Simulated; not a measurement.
**Ba2MnReO6: input and output**

Input file of the program:

```yaml
crystal:
  lattice:
    - [0.0, 4.164332, 4.164332]
    - [4.164332, 0.0, 4.164332]
    - [4.164332, 4.164332, 0.0]
  atoms:
    - { symbol: Ba, position: [0.25, 0.25, 0.25] }
    - { symbol: Ba, position: [0.75, 0.75, 0.75] }
    - { symbol: Mn, position: [0.5, 0.5, 0.5] }
    - { symbol: Re, position: [0.0, 0.0, 0.0] }
    - { symbol: O, position: [0.75, 0.25, 0.25] }
    - { symbol: O, position: [0.25, 0.75, 0.25] }
    - { symbol: O, position: [0.25, 0.75, 0.75] }
    - { symbol: O, position: [0.75, 0.25, 0.75] }
    - { symbol: O, position: [0.25, 0.25, 0.75] }
    - { symbol: O, position: [0.75, 0.75, 0.25] }
  symmetry: { tolerance: 0.0003 }
kpoints:
  mp_grid: { grid: [2, 2, 2], shift: [0, 0, 0] }
magnetization:
  spin_polarized: false
scf:
  occupations: { method: fermi_dirac }
hamiltonian:
  pseudopotentials: { kind: paw }
  xc: hse06
basis:
  ecutwfc: 420
  fft_grid_basis: typed
output:
  forces: true
  stress: true
  eigenvalues: true
  bader: true
  populations: true
  elf: true
  write_potential: true
  volumetric_format: npy
  dos:
    e_range: [-12, 8]
    de: 0.05
    projected: { site_lists: { Ba: [Ba], Mn: [Mn], O: [O], Re: [Re] } }
    method: { smearing: { sigma: 0.1, scheme: gaussian } }
```

Parts of the output:

```
SCF iter   1: F=—  Δρ=4.30e-2  dr2=4.29e0
SCF iter   2: F=—  Δρ=1.50e-2  dr2=6.01e-1
SCF iter   3: F=—  Δρ=2.73e-3  dr2=4.92e-3  defer=1
SCF iter   4: F=—  Δρ=2.19e-3  dr2=1.16e-2  defer=4
SCF iter   5: F=—  Δρ=3.21e-4  dr2=2.46e-4  defer=4
SCF iter   6: F=—  Δρ=1.21e-4  dr2=2.86e-5  defer=3
SCF iter   7: F=—  Δρ=4.44e-5  dr2=5.44e-6  defer=1
SCF iter   8: F=—  Δρ=5.19e-5  dr2=5.87e-6  defer=1
SCF iter   9: F=—  Δρ=6.04e-6  dr2=6.91e-8  defer=1
SCF iter  10: F=—  Δρ=2.48e-6  dr2=6.98e-9
…
SCF iter   3: F=—  Δρ=1.28e-6  dr2=2.31e-7
SCF iter   4: F=—  Δρ=6.09e-5  dr2=1.01e-5  defer=1
SCF iter   5: F=—  Δρ=1.47e-6  dr2=1.99e-8
SCF iter   6: F=—  Δρ=1.44e-5  dr2=5.78e-7  defer=1
SCF iter   7: F=—  Δρ=2.61e-7  dr2=6.02e-9
SCF iter   8: F=—  Δρ=1.02e-5  dr2=2.80e-7 (applied; sched 1.00e-12)
SCF iter   9: F=—  Δρ=1.04e-4  dr2=2.79e-5 (applied; sched 1.00e-12)  recentre
SCF iter  10: F=—  Δρ=8.99e-7  dr2=2.00e-9 (applied; sched 1.00e-12)
SCF iter  11: F=-30080.6787 eV  Δρ=1.03e-7  dr2=1.41e-11 (applied; sched 1.00e-12)
hybrid outer 5: dexx = +4.246e-7 eV, tail = 1.01e-8 eV, Δε = 2.42e-3 eV (about 2.64e-4 eV left of the loop's levels), ΔF = 2.56e-3 eV/Å (tail 4.79e-4)
Free energy (F): -30080.6787 eV
Frozen-core exchange: fock
Harris-Foulkes:  -30080.6787 eV  (|F-HF|=1.46e-11)
Internal energy: -30080.3731 eV  (E = F + TS)
E sigma→0 (E₀):  -30080.5259 eV
Entropy (-TS):   -0.3056 eV (-30.559 meV/atom)
Fermi energy:    10.7427 eV
--- Per-component energies (eV) ---
  E_band       = -704.0431
  E_kinetic    = 2207.6644
  E_local      = -6371.2425  (includes V_loc(G=0)·N_el)
  E_nonlocal   = 684.5488
  E_hartree    = 2471.0668
  E_xc         = -1029.1809
  E_vxc        = -1015.0093  (∫ρ·V_xc dr)
  E_exx        = -259.0017  (= α·E_x^exact, valence–valence)
  E_paw        = -21361.5884  (= ΣΔE_a)
  E_vpaw       = -634.1492  (= ΣTr[D̂ρ^β])
  E_aug_tail   = 0.0144  (compensation charges beyond the density's cutoff)
  E_ewald      = -6419.3870
  E_core_change = -3.2672  (= ΣΔE_core)
  E_smearing   = -0.3056  (= −TS)
--- Forces (eV/Å), atoms counted from 1 ---
  atom   1  Ba     0.0000     0.0000     0.0000
  atom   2  Ba     0.0000     0.0000     0.0000
  atom   3  Mn     0.0000     0.0000     0.0000
  atom   4  Re     0.0000     0.0000     0.0000
  atom   5  O     -2.7855     0.0000     0.0000
  atom   6  O      0.0000    -2.7855     0.0000
  atom   7  O      2.7855     0.0000     0.0000
  atom   8  O      0.0000     2.7855     0.0000
  atom   9  O      0.0000     0.0000    -2.7855
  atom  10  O      0.0000     0.0000     2.7855
--- Stress (GPa, compression-positive) ---
      -22.6679       0.0000       0.0000
        0.0000     -22.6679       0.0000
        0.0000       0.0000     -22.6679
  P = ⅓ Tr σ = -22.6679 GPa (-226.679 kbar)
--- Löwdin populations: 10 sites ---
  site symbol       q [e]
     0     Ba      8.2401
     1     Ba      8.2401
     2     Mn     13.9396
     3     Re     13.3306
     4      O      6.9212
     5      O      6.9212
     6      O      6.9212
     7      O      6.9212
     8      O      6.9212
     9      O      6.9212
  spilling = 0.0084 (of n_electrons = 86.0000)
--- Bader charges: 10 sites ---
  site symbol  charge [e]  shift [e]
     0     Ba      1.6414     0.0000
     1     Ba      1.6414     0.0000
     2     Mn      1.5037     0.0024
     3     Re      2.4880     0.0026
     4      O     -1.2124     0.0000
     5      O     -1.2124     0.0000
     6      O     -1.2124     0.0000
     7      O     -1.2124     0.0000
     8      O     -1.2124     0.0000
     9      O     -1.2124     0.0000
```

Origin: a known structure type with other elements, at an estimated volume, so it need not be a known compound. Caveats: the exchange threshold is loose for a stress; the SCF threshold is loose for a stress; no spin polarisation, so a magnetic state may lie lower; hybrid functional on a coarse k mesh; atoms or cell far from equilibrium; hybrid pressures are less sure with W, Ta, Re, Os or Al on these datasets.

Timing: the run behind this (10 atoms in its input) took 69 s (wall time) on 2 threads (processor not recorded). The program was a development build.
